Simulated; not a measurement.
AgAlO2, ordered on the rocksalt lattice (R-3m) with 4 atoms a cell was relaxed with 4 functionals in a plane-wave code, cell and atoms free, the symmetry of the start kept (meshes: PBE 10×10×10, r2SCAN 10×10×10, PBEsol 10×10×10, LDA 10×10×10). The structure was generated, not taken from experiment, and needn't be the ground state; spin polarisation is off.

The PBE result:
```cif
data_structure
_symmetry_space_group_name_H-M 'R-3m:H'
_symmetry_Int_Tables_number 166
_cell_length_a 2.8929
_cell_length_b 2.8929
_cell_length_c 17.9248
_cell_angle_alpha 90.000
_cell_angle_beta 90.000
_cell_angle_gamma 120.000
_cell_volume 129.91
loop_
_atom_site_label
_atom_site_type_symbol
_atom_site_symmetry_multiplicity
_atom_site_Wyckoff_symbol
_atom_site_fract_x
_atom_site_fract_y
_atom_site_fract_z
_atom_site_occupancy
Ag1 Ag 3 a 0.00000 0.00000 0.00000 1
Al1 Al 3 b 0.33333 0.66667 0.16667 1
O1 O 6 c 0.00000 0.00000 0.22148 1
```

Space group R-3m (No. 166), trigonal; conventional cell a = 2.893 Å, c = 17.925 Å, 10.83 Å³ an atom. Around Ag lie 6 O at 2.61 Å; around Al lie 6 O at 1.94 Å; around O lie 3 Al at 1.94 Å and 3 Ag at 2.61 Å.

(1) How does the cell change with r2SCAN?

(2) How does the cell change with PBEsol?

(3) Held at the r2SCAN cell, what mean stress do LDA and PBE find, and does its sign point to their own minimum?

Results:

(1) a = 2.859 Å, c = 17.663 Å; the volume differs by -3.7 % from PBE's. Ag is surrounded by 6 O at 2.57 Å; Al is surrounded by 6 O at 1.92 Å; O is surrounded by 3 Al at 1.92 Å and 3 Ag at 2.57 Å.

(2) a = 2.858 Å, c = 17.615 Å; the volume differs by -4.1 % from PBE's. Ag has 6 O at 2.56 Å; Al has 6 O at 1.92 Å; O has 3 Al at 1.92 Å and 3 Ag at 2.56 Å.

(3) Yes. LDA -6.61 GPa, and its relaxed volume is -3.8 % from r2SCAN's; PBE +6.31 GPa, and its relaxed volume is +3.9 % from r2SCAN's. Compression counts positive, so a positive stress asks for a larger cell.

Wall-clock times with 4 atoms in the input: LDA single point, 6.2 s; PBE band structure, 8.6 s; PBEsol relaxation, 32 s; LDA relaxation, 36 s; r2SCAN relaxation, 76 s; PBE relaxation, 79 s. They ran on 2 threads of Arm Neoverse N1. Launch command: `dft run input.yaml --threads 2 --pin off --max-ram 2211MiB --backend cpu --events-out ev --progress --plain --runs-dir out`. The times give a sense of scale, and aren't a controlled comparison. The hosts were shared, so the times are rough. The program was a development build.
